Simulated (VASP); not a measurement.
# HfSi (F-43m) in VASP: notebook

The runs below take HfSi through density of states, electric field gradients, with PBE.

All numbers are computed with VASP 6.6.1; they aren't measurements. Logs are shortened: lines on timing, memory, paths and dates and some standing lists are left out, and cuts for length are marked.

### 1 The crystal as given

Symmetry: F-43m, No. 216, cubic system. The conventional cell has a = 6.058 Å, b = 6.058 Å, c = 6.058 Å, α = 90.00°, β = 90.00°, γ = 90.00°. Hf (site symmetry -43m) has 4 Si at 2.62 Å as nearest neighbours. Si (site symmetry -43m) is surrounded by 4 Hf at 2.62 Å.

The cell comes from a database or a generator and needn't be the stable form of this composition.

### 2 Density of states, PBE

File POSCAR:

```
HfSi
1.0
    0.0000000000      3.0288997122      3.0288997122
    3.0288997122      0.0000000000      3.0288997122
    3.0288997122      3.0288997122      0.0000000000
Hf Si
1 1
Direct
    0.0000000000      0.0000000000      0.0000000000
    0.2500000000      0.2500000000      0.2500000000
```

File INCAR.step1:

```
SYSTEM = HfSi
PREC = Accurate
ENCUT = 520
EDIFF = 1E-6
ISMEAR = -1
SIGMA = 0.05
LREAL = .FALSE.
LASPH = .TRUE.
NELM = 100
ALGO = Normal
ISIF = 2
LWAVE = .FALSE.
LCHARG = .TRUE.
LMAXMIX = 4
GGA = PE
NBANDS = 14
```

File KPOINTS.step1:

```
regular mesh
0
G
  12 12 12
  0 0 0
```

File INCAR.step2:

```
SYSTEM = HfSi
PREC = Accurate
ENCUT = 520
EDIFF = 1E-6
ISMEAR = -5
SIGMA = 0.05
LREAL = .FALSE.
LASPH = .TRUE.
NELM = 100
ALGO = Normal
ISIF = 2
LWAVE = .FALSE.
LCHARG = .FALSE.
LMAXMIX = 4
GGA = PE
LORBIT = 11
NEDOS = 1001
ICHARG = 11
```

File KPOINTS.step2:

```
regular mesh
0
G
  18 18 18
  0 0 0
```

Potentials or basis: VASP PAW PBE potentials, release 64 (Hf_pv, Si).

On the command line:

```bash
$ cat potpaw_PBE.64/Hf_pv/POTCAR potpaw_PBE.64/Si/POTCAR > POTCAR
$ cp INCAR.step1 INCAR
$ cp KPOINTS.step1 KPOINTS
$ mpirun -np 1 vasp_std > vasp.out
$ cp INCAR.step2 INCAR
$ cp KPOINTS.step2 KPOINTS
$ mpirun -np 1 vasp_std > vasp.out
```

OUTCAR:

```text
SYSTEM = HfSi
   PREC = Accurate
   ENCUT = 520
   EDIFF = 1E-6
   ISMEAR = -5
   LREAL = .FALSE.
   LASPH = .TRUE.
   NELM = 100
   ISIF = 2
   GGA = PE
   LORBIT = 11
   ICHARG = 11

 ion  position               nearest neighbor table
   1  0.000  0.000  0.000-   2 2.62   2 2.62   2 2.62   2 2.62
   2  0.250  0.250  0.250-   1 2.62   1 2.62   1 2.62   1 2.62

  LATTYP: Found a face centered cubic cell.
 ALAT       =     6.0577994244

  Lattice vectors:

 A1 = (   0.0000000000,   3.0288997122,   3.0288997122)
 A2 = (   3.0288997122,   0.0000000000,   3.0288997122)
 A3 = (   3.0288997122,   3.0288997122,   0.0000000000)

Analysis of symmetry for initial positions (statically):
=====================================================================
 Subroutine PRICEL returns:
 Original cell was already a primitive cell.

 Routine SETGRP: Setting up the symmetry group for a
 face centered cubic supercell.

 Subroutine GETGRP returns: Found 24 space group operations
 (whereof 24 operations were pure point group operations)
 out of a pool of 48 trial point group operations.

The static configuration has the point symmetry T_d .

Analysis of symmetry for dynamics (positions and initial velocities):
=====================================================================
 Subroutine PRICEL returns:
 Original cell was already a primitive cell.

 Routine SETGRP: Setting up the symmetry group for a
 face centered cubic supercell.

 Subroutine GETGRP returns: Found 24 space group operations
 (whereof 24 operations were pure point group operations)
 out of a pool of 48 trial point group operations.

The dynamic configuration has the point symmetry T_d .

 Subroutine INISYM returns: Found 24 space group operations
 (whereof 24 operations are pure point group operations),
 and found     1 'primitive' translations

----------------------------------------------------------------------------------------

                                     Primitive cell

  volume of cell :      55.5757

  direct lattice vectors                    reciprocal lattice vectors
     0.000000000  3.028899712  3.028899712    -0.165076446  0.165076446  0.165076446
     3.028899712  0.000000000  3.028899712     0.165076446 -0.165076446  0.165076446
     3.028899712  3.028899712  0.000000000     0.165076446  0.165076446 -0.165076446

  length of vectors
     4.283511052  4.283511052  4.283511052     0.285920792  0.285920792  0.285920792

  position of ions in fractional coordinates (direct lattice)
     0.000000000  0.000000000  0.000000000
     0.250000000  0.250000000  0.250000000

  ion indices of the primitive-cell ions
   primitive index   ion index
                 1           1
                 2           2

----------------------------------------------------------------------------------------

 KPOINTS: regular mesh

Automatic generation of k-mesh.
 Grid dimensions read from file:
 generate k-points for:   18   18   18

 Generating k-lattice:

  Cartesian coordinates                     Fractional coordinates (reciprocal lattice)
    -0.009170914  0.009170914  0.009170914     0.055555556  0.000000000  0.000000000
     0.009170914 -0.009170914  0.009170914     0.000000000  0.055555556  0.000000000
     0.009170914  0.009170914 -0.009170914     0.000000000  0.000000000  0.055555556

  Length of vectors
     0.015884488  0.015884488  0.015884488

  Shift w.r.t. Gamma in fractional coordinates (k-lattice)
     0.000000000  0.000000000  0.000000000

 TETIRR: Found    806 inequivalent tetrahedra from    34992

 Subroutine IBZKPT returns following result:
 ===========================================

 Found    195 irreducible k-points:

 Following reciprocal coordinates:
            Coordinates               Weight
  0.000000  0.000000  0.000000      1.000000
  0.055556  0.000000  0.000000      8.000000
  0.111111  0.000000  0.000000      8.000000
  0.166667  0.000000  0.000000      8.000000
  0.222222  0.000000  0.000000      8.000000
  0.277778  0.000000  0.000000      8.000000
[... 16 lines left out ...]
 -0.277778  0.055556  0.000000     24.000000
 -0.222222  0.055556  0.000000     24.000000
 [... further k-points ...]
   k-points           NKPTS =    195   k-points in BZ     NKDIM =    195   number of bands    NBANDS=     11
   number of dos      NEDOS =   1001   number of ions     NIONS =      2
   total plane-waves  NPLWV =  32768
   dimension x,y,z NGX =    32 NGY =   32 NGZ =   32
   dimension x,y,z NGXF=    64 NGYF=   64 NGZF=   64
   ions per type =               1   1
   NGX,Y,Z   is equivalent  to a cutoff of  12.42, 12.42, 12.42 a.u.
   NGXF,Y,Z  is equivalent  to a cutoff of  24.84, 24.84, 24.84 a.u.
 SYSTEM =  HfSi
   PREC   = accura    normal or accurate (medium, high low for compatibility)
   ISTART =      0    job   : 0-new  1-cont  2-samecut
   ICHARG =     11    charge: 1-file 2-atom 10-const
   ISPIN  =      1    spin polarized calculation?
   LNONCOLLINEAR =      F non collinear calculations
   LSORBIT =      F    spin-orbit coupling
   LASPH  =      T    aspherical Exc in radial PAW
   ENCUT  =  520.0 eV  38.22 Ry    6.18 a.u.   7.96  7.96  7.96*2*pi/ulx,y,z
   NELM   =    100;   NELMIN=  2; NELMDL=  0     # of ELM steps
   EDIFF  = 0.1E-05   stopping-criterion for ELM
   LREAL  =      F    real-space projection
   EDIFFG = 0.1E-04   stopping-criterion for IOM
   NSW    =      0    number of steps for IOM
   IBRION =     -1    ionic relax: 0-MD 1-quasi-New 2-CG
   NFREE  =      0    steps in history (QN), initial steepest desc. (CG)
   ISIF   =      2    stress and relaxation
   ISYM   =      2    0-nonsym 1-usesym 2-fastsym
   POTIM  = 0.5000    time-step for ionic-motion
   TEBEG  =    0.0;   TEEND  =   0.0 temperature during run
   PSTRESS=    0.0 pullay stress
   NELECT =      14.0000    total number of electrons
   NUPDOWN=      -1.0000    fix difference up-down
   EMIN   =  10.00;   EMAX   =-10.00  energy-range for DOS
   EFERMI =   0.00;   METHOD = LEGACY
   ISMEAR =    -5;   SIGMA  =   0.05  broadening in eV -4-tet -1-fermi 0-gaus
   EFERMI_NEDOS =   21; number of points for ismear=-14 and -15
   IALGO  =     38    algorithm
   IMIX   =      4    mixing-type and parameters
     AMIX     =   0.40;   BMIX     =  1.00
     AMIX_MAG =   1.60;   BMIX_MAG =  1.00
  volume/ion in A,a.u.               =      27.79       187.52
  Fermi-wavevector in a.u.,A,eV,Ry     =   1.033926  1.953836 14.544657  1.069002
  Thomas-Fermi vector in A             =   2.168196
   LORBIT       =     11    0 simple, 1 ext, 2 COOP (PROOUT), +10 PAW based schemes
   GGA     = PE    functional components
   LHFCALC =     F    Hartree Fock is set to
   AEXX    =    0.0000 exact exchange contribution
   IVDW    =     0    specifies the selected vdW correction
   LEPSILON=     F    determine dielectric tensor
   LRPA    =     F    only Hartree local field effects (RPA)
 non-spin polarized calculation
 Fermi weights with tetrahedron method with Bloechl corrections
  energy-cutoff  :      520.00
  volume of cell :       55.58
 maximum number of plane-waves:      1524

 number of electron      14.0000000 magnetization

 Free energy of the ion-electron system (eV)
  ---------------------------------------------------
  ext. energy  EPLUGINS =         0.00000000
  ---------------------------------------------------
  free energy    TOTEN  =       -14.32674610 eV

  energy without entropy =      -14.32674610  energy(sigma->0) =      -14.32674610

 E-fermi :   2.7333     XC(G=0):  -9.1328

 val. band max:        2.6972965717   @ k =   0.5000   0.5000   0.0000
 cond. band min:       2.7952783689   @ k =   0.4444   0.4444   0.0000
 fundamental gap:      0.0979817972
 Fermi energy:         2.7333239556

 k-point     1 :       0.0000    0.0000    0.0000
  band No.  band energies     occupation
      1     -28.2360      2.00000
      2     -28.2360      2.00000
      3     -28.2360      2.00000
      4      -5.4147      2.00000
      5       1.4680      2.00000
      6       1.4680      2.00000
      7       1.4680      2.00000
      8       4.3990      0.00000
      9       4.3990      0.00000
     10       6.7497      0.00000
     11       9.5312      0.00000

 k-point     2 :       0.0556    0.0000    0.0000
  band No.  band energies     occupation
      1     -28.2370      2.00000
      2     -28.2361      2.00000
      3     -28.2361      2.00000
      4      -5.3807      2.00000
      5       1.4074      2.00000
      6       1.4838      2.00000
      7       1.4838      2.00000
      8       4.3815      0.00000
      9       4.3815      0.00000
     10       6.8593      0.00000
     11       9.4531      0.00000

 k-point     3 :       0.1111    0.0000    0.0000
  band No.  band energies     occupation
      1     -28.2400      2.00000
      2     -28.2366      2.00000
      3     -28.2366      2.00000
      4      -5.2805      2.00000
      5       1.2433      2.00000
      6       1.5284      2.00000
      7       1.5284      2.00000
      8       4.3394      0.00000
      9       4.3394      0.00000
     10       7.1559      0.00000
     11       8.7329      0.00000
[... 267 lines left out ...]
 k-point    23 :      -0.2778    0.0556    0.0000
  band No.  band energies     occupation
      1     -28.2579      2.00000
      2     -28.2405      2.00000
      3     -28.2391      2.00000
      4      -4.5609      2.00000
      5       0.4386      2.00000
      6       1.7138      2.00000
      7       1.7684      2.00000
      8       4.2080      0.00000
      9       4.5347      0.00000
     10       5.9640      0.00000
     11       8.1370      0.00000

 k-point    24 :      -0.2222    0.0556    0.0000
  band No.  band energies     occupation
      1     -28.2522      2.00000
      2     -28.2396      2.00000
      3     -28.2382      2.00000
      4      -4.8064      2.00000
      5       0.6658      2.00000
      6       1.6704      2.00000
      7       1.7074      2.00000
      8       4.1464      0.00000
      9       4.4431      0.00000
     10       6.7243      0.00000
     11       8.2222      0.00000

 [... further k-points ...]
[... 5 lines left out ...]
  --------------------------------------------------------------------------------------
  -------------------------------------------------------------------------------------
  Total       -0.0407668     -0.0407668     -0.0407668      0.0000000      0.0000000      0.0000000
  in kB       -1.1752567     -1.1752567     -1.1752567      0.0000000      0.0000000      0.0000000
  external PRESSURE =      -1.1752567 kB  Pullay stress =       0.0000000 kB

 VOLUME and BASIS-vectors are now :
 -----------------------------------------------------------------------------
  energy-cutoff  :      520.00
  volume of cell :       55.58
      direct lattice vectors                 reciprocal lattice vectors
     0.000000000  3.028899712  3.028899712    -0.165076446  0.165076446  0.165076446
     3.028899712  0.000000000  3.028899712     0.165076446 -0.165076446  0.165076446
     3.028899712  3.028899712  0.000000000     0.165076446  0.165076446 -0.165076446

 POSITION                                       TOTAL-FORCE (eV/Angst)
 -----------------------------------------------------------------------------------
      0.00000      0.00000      0.00000        -0.000000     -0.000000     -0.000000
      1.51445      1.51445      1.51445         0.000000      0.000000      0.000000
 -----------------------------------------------------------------------------------
    total drift:                                0.000000      0.000000      0.000000

  FREE ENERGIE OF THE ION-ELECTRON SYSTEM (eV)
  ---------------------------------------------------
  free  energy   TOTEN  =       -14.3267460960 eV

  energy  without entropy=      -14.3267460960  energy(sigma->0) =      -14.32674610

 total charge

# of ion       s       p       d       tot
------------------------------------------
    1        0.354   6.324   1.451   8.128
    2        0.792   1.007   0.000   1.799
--------------------------------------------------
tot          1.145   7.331   1.451   9.927
```

It took 72 s on 1 thread of Intel Xeon Platinum 8488C (Sapphire Rapids), shared host; peak memory 0.27 GiB.

Results:

* Valence electrons inside the program's atomic spheres: Hf 8.13; Si 1.80

States per cell in windows of 0.5 eV (zero at the valence-band top; states under -8 eV left out):
```
from (eV)  total  Hf1_d  Si2_p  Hf1_p  Si2_s  Hf1_s  Si2_d
     -8.0   0.14   0.00   0.00   0.00   0.04   0.02   0.00
     -7.5   0.30   0.01   0.00   0.01   0.10   0.03   0.00
     -7.0   0.67   0.03   0.00   0.03   0.25   0.04   0.00
     -6.5   0.94   0.07   0.00   0.06   0.38   0.02   0.00
     -6.0   0.00   0.00   0.00   0.00   0.00   0.00   0.00
     -5.5   0.00   0.00   0.00   0.00   0.00   0.00   0.00
     -5.0   0.00   0.00   0.00   0.00   0.00   0.00   0.00
     -4.5   0.00   0.00   0.00   0.00   0.00   0.00   0.00
     -4.0   0.00   0.00   0.00   0.00   0.00   0.00   0.00
     -3.5   0.03   0.00   0.00   0.00   0.00   0.00   0.00
     -3.0   0.85   0.08   0.12   0.03   0.01   0.10   0.00
     -2.5   0.97   0.13   0.14   0.04   0.02   0.10   0.00
     -2.0   0.46   0.10   0.07   0.03   0.00   0.01   0.00
     -1.5   1.36   0.39   0.23   0.06   0.00   0.02   0.00
     -1.0   1.52   0.49   0.28   0.08   0.00   0.01   0.00
     -0.5   0.81   0.17   0.16   0.10   0.00   0.00   0.00
      0.0   0.44   0.18   0.02   0.02   0.00   0.00   0.00
      0.5   0.60   0.27   0.02   0.02   0.00   0.01   0.00
      1.0   0.77   0.42   0.01   0.01   0.00   0.01   0.00
      1.5   1.64   0.97   0.03   0.03   0.00   0.05   0.00
      2.0   1.69   1.03   0.03   0.06   0.00   0.04   0.00
      2.5   0.50   0.26   0.01   0.04   0.00   0.02   0.00
      3.0   0.30   0.14   0.01   0.03   0.00   0.01   0.00
      3.5   0.60   0.32   0.02   0.07   0.00   0.01   0.00
      4.0   0.76   0.34   0.04   0.11   0.01   0.01   0.00
      4.5   0.42   0.13   0.03   0.07   0.02   0.00   0.00
      5.0   0.26   0.08   0.01   0.04   0.02   0.01   0.00
      5.5   0.05   0.01   0.00   0.01   0.00   0.00   0.00
      6.0   0.02   0.00   0.00   0.00   0.00   0.00   0.00
      6.5   0.01   0.00   0.00   0.00   0.00   0.00   0.00
      7.0   0.00   0.00   0.00   0.00   0.00   0.00   0.00
      7.5   0.00   0.00   0.00   0.00   0.00   0.00   0.00
```

The run has no spin-orbit coupling, so splittings on Hf are missing.

### 3 Electric field gradients, PBE (volume scaled by 1.04, PAW files)

File INCAR:

```
SYSTEM = HfSi
  PREC = Accurate
  ENCUT = 520
  EDIFF = 1E-8
  ISMEAR = -1
  SIGMA = 0.05
  LREAL = .FALSE.
  LASPH = .TRUE.
  NELM = 100
  ALGO = Normal
  ISIF = 2
  LWAVE = .FALSE.
  LCHARG = .FALSE.
  GGA = PE
  LEFG = .TRUE.
  NBANDS = 14
```

File KPOINTS:

```
regular mesh
0
G
  12 12 12
  0 0 0
```

File POSCAR:

```
HfSi
1.0
    0.0000000000      3.0687582266      3.0687582266
    3.0687582266      0.0000000000      3.0687582266
    3.0687582266      3.0687582266      0.0000000000
Hf Si
1 1
Direct
    0.0000000000      0.0000000000      0.0000000000
    0.2500000000      0.2500000000      0.2500000000
```

Potentials or basis: VASP PAW PBE potentials, release 64 (Hf_pv, Si).

On the command line:

```bash
$ cat potpaw_PBE.64/Hf_pv/POTCAR potpaw_PBE.64/Si/POTCAR > POTCAR
$ mpirun -np 1 vasp_std > vasp.out
```

OUTCAR:

```text
SYSTEM = HfSi
   PREC = Accurate
   ENCUT = 520
   EDIFF = 1E-8
   ISMEAR = -1
   LREAL = .FALSE.
   LASPH = .TRUE.
   NELM = 100
   ISIF = 2
   GGA = PE

 ion  position               nearest neighbor table
   1  0.000  0.000  0.000-   2 2.66   2 2.66   2 2.66   2 2.66
   2  0.250  0.250  0.250-   1 2.66   1 2.66   1 2.66   1 2.66

  LATTYP: Found a face centered cubic cell.
 ALAT       =     6.1375164532

  Lattice vectors:

 A1 = (   0.0000000000,   3.0687582266,   3.0687582266)
 A2 = (   3.0687582266,   0.0000000000,   3.0687582266)
[... 620 lines left out ...]
  ---------------------------------------------------
  free  energy   TOTEN  =       -14.3087707685 eV

  energy  without entropy=      -14.3064736245  energy(sigma->0) =      -14.30762220

 Electric field gradients (V/A^2)
---------------------------------------------------------------------
 ion       V_xx      V_yy      V_zz      V_xy      V_xz      V_yz
---------------------------------------------------------------------
   1       0.000    -0.000    -0.000    -0.000    -0.000    -0.000
   2      -0.000    -0.000     0.000    -0.000    -0.000    -0.000
---------------------------------------------------------------------

 Electric field gradients after diagonalization (V/A^2)
 (convention: |V_zz| > |V_xx| > |V_yy|)
----------------------------------------------------------------------
 ion       V_xx      V_yy      V_zz     asymmetry (V_yy - V_xx)/ V_zz
----------------------------------------------------------------------
   1       0.000     0.000    -0.001       0.000
   2       0.000     0.000    -0.000       0.000
----------------------------------------------------------------------

           NMR quadrupolar parameters

 Cq : quadrupolar parameter    Cq=e*Q*V_zz/h
 eta: asymmetry parameters     (V_yy - V_xx)/ V_zz
 Q  : nuclear electric quadrupole moment in mb (millibarn)
----------------------------------------------------------------------
 ion       Cq(MHz)       eta       Q (mb)
----------------------------------------------------------------------
   1      -0.000       0.000       1.000
   2      -0.000       0.000       1.000
----------------------------------------------------------------------
```

Run time: 44 s. Hardware: 1 thread of Intel Xeon Platinum 8488C (Sapphire Rapids), shared host; peak memory 0.21 GiB.

Results:

| Item | Value |
| --- | --- |
| Free energy | -14.3088 eV |
| Pressure | -2.5 GPa |
| Band gap on the k mesh | 0.18 eV, direct |

Electric field gradients, principal values (V/Å²):
```csv
atom,Vxx,Vyy,Vzz
1 Hf,0.000,0.000,-0.001
2 Si,0.000,0.000,0.000
```

Caveat: spin-orbit coupling is left out, which moves the levels of the heavy elements.
